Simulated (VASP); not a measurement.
# CaO in VASP: work function with PBE

Aim: the work function of CaO with PBE.

Program: VASP 6.6.1. These are calculated values, not measurements. Logs are shortened: lines on timing, memory, paths and dates and some standing lists are left out, and cuts for length are marked.

## Step 1: The structure

The cell holds a slab with vacuum, 18 atoms: a = 3.421 Å, b = 3.421 Å, c = 33.352 Å, α = 90.00°, β = 90.00°, γ = 90.00°.

The cell was built by a generator and needn't be a form met in nature.

## Step 2: Work function, PBE

Contents of INCAR:

```
SYSTEM = CaO
PREC = Accurate ; ENCUT = 520
EDIFF = 1E-6 ; ISMEAR = 0
SIGMA = 0.03 ; LREAL = .FALSE.
LASPH = .TRUE. ; NELM = 100
ALGO = Fast ; ISIF = 2
LWAVE = .FALSE. ; LCHARG = .TRUE.
LDIPOL = .TRUE. ; IDIPOL = 3
DIPOL = 0.5 0.5 0.500 ; GGA = PE
LVHAR = .TRUE. ; LVACPOTAV = .TRUE.
KPAR = 4
```

Contents of KPOINTS:

```
regular mesh
0
G
  8 8 1
  0 0 0
```

Contents of POSCAR:

```
CaO                                     
1.0
    3.4209260200      0.0000000000      0.0000000000
    0.0000000000      3.4209260200      0.0000000000
    0.0000000000      0.0000000000     33.3516800000
  Ca              O             
     9     9
Direct
     0.0000000000000000    1.0000000000000000    0.2104645087463124
     0.5000000000000000    0.5000000000000000    0.2819528884990846
     0.0000000000000000    0.0000000000000000    0.3546548722291155
     0.5000000000000000    0.5000000000000000    0.4273351474963803
     0.0000000000000000    0.0000000000000000    0.5000000000000000
     0.5000000000000000    0.5000000000000000    0.5726648525036198
     0.0000000000000000    1.0000000000000000    0.6453451277708847
     0.5000000000000000    0.5000000000000000    0.7180471115009153
     0.0000000000000000    0.0000000000000000    0.7895354912536875
     0.5000000000000000    0.5000000000000000    0.2109820948050248
     0.0000000000000000    0.0000000000000000    0.2816774361949907
     0.5000000000000000    0.5000000000000000    0.3547501588875239
     0.0000000000000000    0.0000000000000000    0.4273317626232964
     0.5000000000000000    0.5000000000000000    0.5000000000000000
     0.0000000000000000    0.0000000000000000    0.5726682373767037
     0.5000000000000000    0.5000000000000000    0.6452498411124762
     1.0000000000000000    1.0000000000000000    0.7183225638050091
     0.5000000000000000    0.5000000000000000    0.7890179051949754
```

Potentials or basis: VASP PAW PBE potentials, release 64 (Ca_sv, O).

On the command line:

```console
$ cat potpaw_PBE.64/Ca_sv/POTCAR potpaw_PBE.64/O/POTCAR > POTCAR
$ mpirun -np 4 vasp_std > vasp.out
```

OUTCAR:

```text
SYSTEM = CaO
   PREC = Accurate
   ENCUT = 520
   EDIFF = 1E-6
   ISMEAR = 0
   LREAL = .FALSE.
   LASPH = .TRUE.
   NELM = 100
   ISIF = 2
   GGA = PE

 ion  position               nearest neighbor table
   1  0.000  0.000  0.210-  11 2.38  10 2.42  10 2.42  10 2.42  10 2.42
   2  0.500  0.500  0.282-  10 2.37  11 2.42  11 2.42  11 2.42  11 2.42  12 2.43
   3  0.000  0.000  0.355-  12 2.42  12 2.42  12 2.42  12 2.42  13 2.42  11 2.43
   4  0.500  0.500  0.427-  13 2.42  13 2.42  13 2.42  13 2.42  12 2.42  14 2.42
   5  0.000  0.000  0.500-  14 2.42  14 2.42  14 2.42  14 2.42  15 2.42  13 2.42
   6  0.500  0.500  0.573-  15 2.42  15 2.42  15 2.42  15 2.42  16 2.42  14 2.42
   7  0.000  0.000  0.645-  16 2.42  16 2.42  16 2.42  16 2.42  15 2.42  17 2.43
   8  0.500  0.500  0.718-  18 2.37  17 2.42  17 2.42  17 2.42  17 2.42  16 2.43
   9  0.000  0.000  0.790-  17 2.38  18 2.42  18 2.42  18 2.42  18 2.42
  10  0.500  0.500  0.211-   2 2.37   1 2.42   1 2.42   1 2.42   1 2.42
  11  0.000  0.000  0.282-   1 2.38   2 2.42   2 2.42   2 2.42   2 2.42   3 2.43
  12  0.500  0.500  0.355-   3 2.42   3 2.42   3 2.42   3 2.42   4 2.42   2 2.43
  13  0.000  0.000  0.427-   4 2.42   4 2.42   4 2.42   4 2.42   5 2.42   3 2.42
  14  0.500  0.500  0.500-   5 2.42   5 2.42   5 2.42   5 2.42   6 2.42   4 2.42
  15  0.000  0.000  0.573-   6 2.42   6 2.42   6 2.42   6 2.42   5 2.42   7 2.42
  16  0.500  0.500  0.645-   7 2.42   7 2.42   7 2.42   7 2.42   6 2.42   8 2.43
  17  0.000  0.000  0.718-   9 2.38   8 2.42   8 2.42   8 2.42   8 2.42   7 2.43
  18  0.500  0.500  0.789-   8 2.37   9 2.42   9 2.42   9 2.42   9 2.42

  LATTYP: Found a simple tetragonal cell.
 ALAT       =     3.4209260200
 C/A-ratio  =     9.7493134330

  Lattice vectors:

 A1 = (   3.4209260200,   0.0000000000,   0.0000000000)
 A2 = (   0.0000000000,   3.4209260200,   0.0000000000)
 A3 = (   0.0000000000,   0.0000000000,  33.3516800000)

Analysis of symmetry for initial positions (statically):
=====================================================================
 Subroutine PRICEL returns:
 Original cell was already a primitive cell.

 Routine SETGRP: Setting up the symmetry group for a
 simple tetragonal supercell.

 Subroutine GETGRP returns: Found 16 space group operations
 (whereof 16 operations were pure point group operations)
 out of a pool of 16 trial point group operations.

The static configuration has the point symmetry D_4h.

Analysis of symmetry for dynamics (positions and initial velocities):
=====================================================================
 Subroutine PRICEL returns:
 Original cell was already a primitive cell.

 Routine SETGRP: Setting up the symmetry group for a
 simple tetragonal supercell.

 Subroutine GETGRP returns: Found 16 space group operations
 (whereof 16 operations were pure point group operations)
 out of a pool of 16 trial point group operations.

The dynamic configuration has the point symmetry D_4h.

 Subroutine INISYM returns: Found 16 space group operations
 (whereof 16 operations are pure point group operations),
 and found     1 'primitive' translations

----------------------------------------------------------------------------------------

                                     Primitive cell

  volume of cell :     390.3059

  direct lattice vectors                    reciprocal lattice vectors
     3.420926020  0.000000000  0.000000000     0.292318511  0.000000000  0.000000000
     0.000000000  3.420926020  0.000000000     0.000000000  0.292318511  0.000000000
     0.000000000  0.000000000 33.351680000     0.000000000  0.000000000  0.029983497

  length of vectors
     3.420926020  3.420926020 33.351680000     0.292318511  0.292318511  0.029983497

  position of ions in fractional coordinates (direct lattice)
     0.000000000  0.000000000  0.210464509
     0.500000000  0.500000000  0.281952888
     0.000000000  0.000000000  0.354654872
     0.500000000  0.500000000  0.427335147
     0.000000000  0.000000000  0.500000000
     0.500000000  0.500000000  0.572664853
[... 10 lines left out ...]
     0.000000000  0.000000000  0.718322564
     0.500000000  0.500000000  0.789017905

  ion indices of the primitive-cell ions
   primitive index   ion index
                 1           1
                 2           2
                 3           3
                 4           4
                 5           5
                 6           6
[... 10 lines left out ...]
                17          17
                18          18

----------------------------------------------------------------------------------------

 KPOINTS: regular mesh

Automatic generation of k-mesh.
 Grid dimensions read from file:
 generate k-points for:    8    8    1

 Generating k-lattice:

  Cartesian coordinates                     Fractional coordinates (reciprocal lattice)
     0.036539814  0.000000000  0.000000000     0.125000000  0.000000000  0.000000000
     0.000000000  0.036539814  0.000000000     0.000000000  0.125000000  0.000000000
     0.000000000  0.000000000  0.029983497     0.000000000  0.000000000  1.000000000

  Length of vectors
     0.036539814  0.036539814  0.029983497

  Shift w.r.t. Gamma in fractional coordinates (k-lattice)
     0.000000000  0.000000000  0.000000000

 Subroutine IBZKPT returns following result:
 ===========================================

 Found     15 irreducible k-points:

 Following reciprocal coordinates:
            Coordinates               Weight
  0.000000  0.000000  0.000000      1.000000
  0.125000  0.000000  0.000000      4.000000
  0.250000  0.000000  0.000000      4.000000
  0.375000  0.000000  0.000000      4.000000
  0.500000  0.000000  0.000000      2.000000
  0.125000  0.125000  0.000000      4.000000
  0.250000  0.125000  0.000000      8.000000
  0.375000  0.125000  0.000000      8.000000
  0.500000  0.125000  0.000000      4.000000
  0.250000  0.250000  0.000000      4.000000
  0.375000  0.250000  0.000000      8.000000
  0.500000  0.250000  0.000000      4.000000
  0.375000  0.375000  0.000000      4.000000
  0.500000  0.375000  0.000000      4.000000
  0.500000  0.500000  0.000000      1.000000
   k-points           NKPTS =     15   k-points in BZ     NKDIM =     15   number of bands    NBANDS=     86
   number of dos      NEDOS =    301   number of ions     NIONS =     18
   total plane-waves  NPLWV = 196000
   dimension x,y,z NGX =    28 NGY =   28 NGZ =  250
   dimension x,y,z NGXF=    56 NGYF=   56 NGZF=  500
   ions per type =               9   9
   NGX,Y,Z   is equivalent  to a cutoff of  13.61, 13.61, 12.46 a.u.
   NGXF,Y,Z  is equivalent  to a cutoff of  27.21, 27.21, 24.92 a.u.
 SYSTEM =  CaO
   PREC   = accura    normal or accurate (medium, high low for compatibility)
   ISTART =      0    job   : 0-new  1-cont  2-samecut
   ICHARG =      2    charge: 1-file 2-atom 10-const
   ISPIN  =      1    spin polarized calculation?
   LNONCOLLINEAR =      F non collinear calculations
   LSORBIT =      F    spin-orbit coupling
   LASPH  =      T    aspherical Exc in radial PAW
   ENCUT  =  520.0 eV  38.22 Ry    6.18 a.u.   6.36  6.36 62.01*2*pi/ulx,y,z
   NELM   =    100;   NELMIN=  2; NELMDL= -5     # of ELM steps
   EDIFF  = 0.1E-05   stopping-criterion for ELM
   LREAL  =      F    real-space projection
   EDIFFG = 0.1E-04   stopping-criterion for IOM
   NSW    =      0    number of steps for IOM
   IBRION =     -1    ionic relax: 0-MD 1-quasi-New 2-CG
   NFREE  =      0    steps in history (QN), initial steepest desc. (CG)
   ISIF   =      2    stress and relaxation
   ISYM   =      2    0-nonsym 1-usesym 2-fastsym
   POTIM  = 0.5000    time-step for ionic-motion
   TEBEG  =    0.0;   TEEND  =   0.0 temperature during run
   PSTRESS=    0.0 pullay stress
   NELECT =     144.0000    total number of electrons
   NUPDOWN=      -1.0000    fix difference up-down
   EMIN   =  10.00;   EMAX   =-10.00  energy-range for DOS
   EFERMI =   0.00;   METHOD = LEGACY
   ISMEAR =     0;   SIGMA  =   0.03  broadening in eV -4-tet -1-fermi 0-gaus
   EFERMI_NEDOS =   21; number of points for ismear=-14 and -15
   IALGO  =     68    algorithm
   IMIX   =      4    mixing-type and parameters
     AMIX     =   0.40;   BMIX     =  1.00
     AMIX_MAG =   1.60;   BMIX_MAG =  1.00
  volume/ion in A,a.u.               =      21.68       146.33
  Fermi-wavevector in a.u.,A,eV,Ry     =   1.174160  2.218841 18.757697  1.378652
  Thomas-Fermi vector in A             =   2.310562
   LORBIT       =      0    0 simple, 1 ext, 2 COOP (PROOUT), +10 PAW based schemes
   GGA     = PE    functional components
   LHFCALC =     F    Hartree Fock is set to
   AEXX    =    0.0000 exact exchange contribution
   IVDW    =     0    specifies the selected vdW correction
   LEPSILON=     F    determine dielectric tensor
   LRPA    =     F    only Hartree local field effects (RPA)
 non-spin polarized calculation
 RMM-DIIS sequential band-by-band and
 Gauss-broadening in eV      SIGMA  =   0.03
  energy-cutoff  :      520.00
  volume of cell :      390.31
 maximum number of plane-waves:     10569
 NGX is ok and might be reduce to    28
   NGX = 13   NGY = 13   NGZ =125

 dipolmoment           0.000000      0.000000     -0.000000 electrons x Angstroem

 number of electron     143.9999977 magnetization

 dipolmoment           0.000000      0.000000      0.000000 electrons x Angstroem

 Free energy of the ion-electron system (eV)
  ---------------------------------------------------
  ext. energy  EPLUGINS =         0.00000000
  ---------------------------------------------------
  free energy    TOTEN  =      -114.31895546 eV

  energy without entropy =     -114.31895546  energy(sigma->0) =     -114.31895546

 E-fermi :   0.2911     XC(G=0):  -7.1871

 val. band max:        0.1295930955   @ k =   0.0000   0.0000   0.0000
 cond. band min:       3.1376756015   @ k =   0.0000   0.0000   0.0000
 fundamental gap:      3.0080825060
 Fermi energy:         0.2910892623

 k-point     1 :       0.0000    0.0000    0.0000
  band No.  band energies     occupation
      1     -38.0278      2.00000
      2     -38.0278      2.00000
      3     -37.7234      2.00000
      4     -37.7130      2.00000
      5     -37.6836      2.00000
      6     -37.6434      2.00000
[... 1294 lines left out ...]
     83       6.8189      0.00000
     84       6.8192      0.00000
 [bands above 84 left out]

------------------------ aborting loop because EDIFF is reached ----------------------------------------

  FORCE on cell =-STRESS in cart. coord.  units (eV):
  Direction    XX          YY          ZZ          XY          YZ          ZX
  --------------------------------------------------------------------------------------
  -------------------------------------------------------------------------------------
  Total       -2.8015708     -2.8015708     -0.3924837      0.0000000     -0.0000000      0.0000000
  in kB      -11.5002451    -11.5002451     -1.6111172      0.0000000     -0.0000000      0.0000000
  external PRESSURE =      -8.2038691 kB  Pullay stress =       0.0000000 kB

 VOLUME and BASIS-vectors are now :
 -----------------------------------------------------------------------------
  energy-cutoff  :      520.00
  volume of cell :      390.31
      direct lattice vectors                 reciprocal lattice vectors
     3.420926020  0.000000000  0.000000000     0.292318511  0.000000000  0.000000000
     0.000000000  3.420926020  0.000000000     0.000000000  0.292318511  0.000000000
     0.000000000  0.000000000 33.351680000     0.000000000  0.000000000  0.029983497

 POSITION                                       TOTAL-FORCE (eV/Angst)
 -----------------------------------------------------------------------------------
      0.00000      0.00000      7.01934        -0.000000      0.000000      0.006988
      1.71046      1.71046      9.40360        -0.000000      0.000000     -0.000278
      0.00000      0.00000     11.82834        -0.000000     -0.000000      0.004598
      1.71046      1.71046     14.25235         0.000000     -0.000000      0.003695
      0.00000      0.00000     16.67584        -0.000000     -0.000000     -0.000000
      1.71046      1.71046     19.09933        -0.000000      0.000000     -0.003695
[... 10 lines left out ...]
      0.00000      0.00000     23.95726        -0.000000      0.000000     -0.001740
      1.71046      1.71046     26.31507         0.000000     -0.000000      0.000348
 -----------------------------------------------------------------------------------
    total drift:                                0.000000      0.000000      0.000000

  FREE ENERGIE OF THE ION-ELECTRON SYSTEM (eV)
  ---------------------------------------------------
  free  energy   TOTEN  =      -114.3189554646 eV

  energy  without entropy=     -114.3189554646  energy(sigma->0) =     -114.31895546

 vacuum level on the upper side and lower side of the slab         4.192         4.192
```

It took 6.1 min on 4 MPI ranks of Intel Xeon Platinum 8375C at 2.90GHz (Ice Lake), shared host; peak memory 0.68 GiB.

What came out:

| Property | Result |
| --- | --- |
| Free energy | -114.3190 eV |
| Largest force | 0.008 eV/Å |
| Band gap on the k mesh | 3.01 eV, direct |
| Ionisation potential of the upper face | 4.06 eV |

Forces in eV/Å, atoms in the order of the input:
```
Ca   0.000  0.000  0.007
Ca   0.000  0.000  0.000
Ca   0.000  0.000  0.005
Ca   0.000  0.000  0.004
Ca   0.000  0.000  0.000
Ca   0.000  0.000 -0.004
Ca   0.000  0.000 -0.005
Ca   0.000  0.000  0.000
Ca   0.000  0.000 -0.007
O    0.000  0.000  0.000
O    0.000  0.000  0.002
O    0.000  0.000  0.004
O    0.000  0.000 -0.008
O    0.000  0.000  0.000
O    0.000  0.000  0.008
O    0.000  0.000 -0.004
O    0.000  0.000 -0.002
O    0.000  0.000  0.000
```

Levels at points of the mesh, in eV from the valence-band top:
| k point | band 70 | band 71 | band 72 | band 73 | band 74 | band 75 |
| --- | --- | --- | --- | --- | --- | --- |
| (0.00, 0.00, 0.00) | 0.00 | 0.00 | 0.00 | 3.01 | 3.56 | 3.70 |
| (0.50, 0.00, 0.00) | -0.94 | -0.76 | -0.76 | 6.28 | 6.36 | 6.39 |
| (0.50, 0.50, 0.00) | -0.50 | -0.30 | -0.28 | 3.64 | 3.64 | 4.00 |
